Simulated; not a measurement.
The calculation used DFT PBE, scalar-relativistic, plane waves, PAW. Cutoff 420 eV, Γ-centred meshes of about 0.25 Å⁻¹ or finer for metals and 0.3 Å⁻¹ for insulators (2π included), Gaussian smearing. No spin polarisation.

These are static total energies at zero pressure.

Two relaxed structures of Hf3H:

1.

```
Hf H
1.0
     6.40100    0.00000    0.00000
     0.00000    9.66108    0.00000
     0.00000    0.00000    4.58284
Hf H
12 4
Direct
  0.12057 0.75000 0.25134
  0.62057 0.75000 0.24866
  0.87356 0.92311 0.74139
  0.37356 0.92311 0.75861
  0.87356 0.57689 0.74139
  0.37356 0.57689 0.75861
  0.87943 0.25000 0.74866
  0.37944 0.25000 0.75134
  0.62644 0.07689 0.24139
  0.12644 0.07689 0.25861
  0.12644 0.42311 0.25861
  0.62644 0.42311 0.24139
  0.37197 0.75000 0.51164
  0.87197 0.75000 0.98836
  0.62803 0.25000 0.48836
  0.12803 0.25000 0.01164
```

2.

```
Hf H
1.0
     3.18374    0.00000    0.00000
    -1.59187    2.75720    0.00000
     0.00000    0.00000    7.83522
Hf H
3 1
Direct
  0.66667 0.33333 0.67242
  0.33333 0.66667 0.32758
  0.00000 0.00000 0.00000
  0.00000 0.00000 0.50000
```

Question: Which would you expect to be lower, and how large is the difference?

Answer: Cell 1 is lower, by 44 meV/atom. Cell 1 has space group Pnma (No. 62), 17.7 Å³/atom and no gap on its mesh; cell 2 has space group P-3m1 (No. 164), 17.2 Å³/atom and no gap. Counting Hf atoms around H (those within 1.25 times the shortest such distance or 1.15 times the sum of covalent radii), cell 1 has H 4 and cell 2 has H 6. The lower one is the more open, so pressure narrows the difference. In cell 1, around Hf on a site of symmetry m lie 2 H at 2.00 Å and 12 Hf at 3.16–3.29 Å; Hf on a site of symmetry 1 has 1 H at 2.02 Å and 12 Hf at 3.12–3.34 Å; H is surrounded by 4 Hf at 2.00–2.02 Å. In cell 2, Hf on a site of symmetry 3m is surrounded by 3 H at 2.28 Å and 12 Hf at 3.16–3.27 Å; around Hf on a site of symmetry -3m lie 12 Hf at 3.16–3.18 Å; H is surrounded by 6 Hf at 2.28 Å. Both come from trial cells of a structure search.

Spin–orbit coupling, which can matter for Hf, is left out. With hydrogen, zero-point motion can shift such differences by 10 meV/atom or more. Cells relaxed within their symmetry can be saddle points.

Timing: of two of the runs behind this (PBE cell relaxation; inputs of 4 to 16 atoms), the shorter took 69 s of wall time and the longer 25 min, on one thread of Intel Xeon at 2.7 GHz. Launch command: `dft run input.yaml --threads 1 --pin off --max-ram 2560MiB --backend cpu --events-out ev --progress --plain --runs-dir out`. The hosts were shared, so the times are rough. The program was a development build.
